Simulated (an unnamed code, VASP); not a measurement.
One calculation of C, two programs

```xyz
1
Lattice="2.5975 0.0000 0.0000 0.0000 2.5975 0.0000 0.0000 0.0000 1.6237" Properties=species:S:1:pos:R:3 pbc="T T T"
C     1.2987    1.2987    0.0000
```

Alike in both runs: task relaxation of cell and atoms; functional PBE; k mesh 6 × 6 × 10; occupations gaussian, width 0.1 eV; no spin polarisation.

```csv
,VASP,unnamed code
version,VASP 6.6.1,unnamed code
potentials or method,"VASP PAW PBE potentials, release 64 (C)","scalar-relativistic, plane waves, PAW"
plane-wave cutoff (eV),600,420
valence electrons in the cell,4,4
```

```csv
,VASP,unnamed code,unnamed code less VASP
"gap on the k mesh at the Fermi level, each at its own relaxed structure (eV)",none,none,-
relaxed volume (Å³/atom),14.89,20.53,+5.637
relaxed cell length with the largest relative difference (Å),3.414,4.006,+0.5920
energy change over the relaxation (meV/atom),-2598,-2672,-74.9
```

A gap of «none» marks a metal or a gap that the smearing closes. One of these differences is far larger than is usual between the two programs; its cause wasn't traced.

Caveats: the k mesh is coarse (spacing up to 0.40 Å⁻¹), so the values aren't converged; the volume moved by over 15 % (VASP).

Cost of the runs:

|  | VASP | unnamed code |
| --- | --- | --- |
| wall time | not given | 25 s |
| run on | 1 core | 1 thread |
| processor | Intel Xeon Platinum 8488C (Sapphire Rapids) | Arm Neoverse N1 |
| launch command | `mpirun -np 1 vasp_std > vasp.out` | `dft run input.yaml --threads 1 --pin off --max-ram 2560MiB --backend cpu --events-out ev --progress --plain --runs-dir out` |

Each run was timed once on a shared host, so it is rough. The unnamed code's time covers its whole relaxation, of 24 steps. The unnamed code was a development build. These times show the scale of the cost.
